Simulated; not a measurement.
A crystal relaxed with r2SCAN in a PAW code has space group Cm (No. 8) and a = 13.313 Å, b = 3.673 Å, c = 6.359 Å, β = 118.3°.

```json
{"atom": "Xx", "site": "2a", "x": "0.5065", "y": "0.5000", "z": "0.6784"}
{"atom": "Xx", "site": "2a", "x": "0.7465", "y": "0.0000", "z": "0.0846"}
{"atom": "N", "site": "2a", "x": "0.6917", "y": "0.5000", "z": "0.8781"}
{"atom": "N", "site": "2a", "x": "0.9390", "y": "0.0000", "z": "0.2777"}
{"atom": "Xx", "site": "2a", "x": "0.9930", "y": "0.5000", "z": "0.1565"}
{"atom": "La", "site": "2a", "x": "0.7467", "y": "0.5000", "z": "0.5722"}
{"atom": "N", "site": "2a", "x": "0.6758", "y": "0.0000", "z": "0.3238"}
{"atom": "N", "site": "2a", "x": "0.9507", "y": "0.5000", "z": "0.7788"}
```

With r2SCAN the valence top lies at L₂ and the conduction bottom at Γ, 0.23 eV higher; the smallest vertical gap, at Γ, is 0.63 eV. With HSE06 the valence top lies at A and the conduction bottom at Γ, 0.84 eV higher; the smallest vertical gap, at Γ, is 1.18 eV. Meshes: r2SCAN 8×8×6, HSE06 4×4×4.

Task: Which element is Xx?
A. Tl
B. In
C. B
D. Ga

Result: B. Xx is In: LaIn3N4, ordered on the wurtzite lattice (Cm) with 8 atoms a cell. In is surrounded by 4 N at 2.17–2.26 Å; In is surrounded by 4 N at 2.13–2.26 Å; N is surrounded by 3 In at 2.17 Å and 1 La at 2.38 Å; N is surrounded by 4 In at 2.24–2.26 Å; In is surrounded by 4 N at 2.14–2.24 Å; La is surrounded by 4 N at 2.31–2.39 Å; N is surrounded by 2 In at 2.13–2.14 Å and 2 La at 2.31 Å; N is surrounded by 3 In at 2.19 Å and 1 La at 2.39 Å.

(Calculated; spin-unpolarised; the phase may be known or hypothetical.)

No spin-orbit coupling is included; it can move band edges with weight on the heavy atoms by tenths of an eV.

The meshes of the hybrids are coarse, so their gaps aren't converged to the digits shown.

Timing: 5 timed runs behind this (inputs of 8 atoms) took 15 s to 2.6 min of wall time each (median 50 s), on 4 threads of Intel Xeon Platinum 8488C (Sapphire Rapids). Of these: r2SCAN single point, 32 s; r2SCAN relaxation, 50 s; HSE06 single point, 2.6 min. Launch command: `dft run input.yaml --threads 4 --pin off --max-ram 6451MiB --backend cpu --events-out ev --progress --plain --runs-dir out`. This isn't a like-for-like benchmark. The hosts were shared with other jobs. The program was a development build.
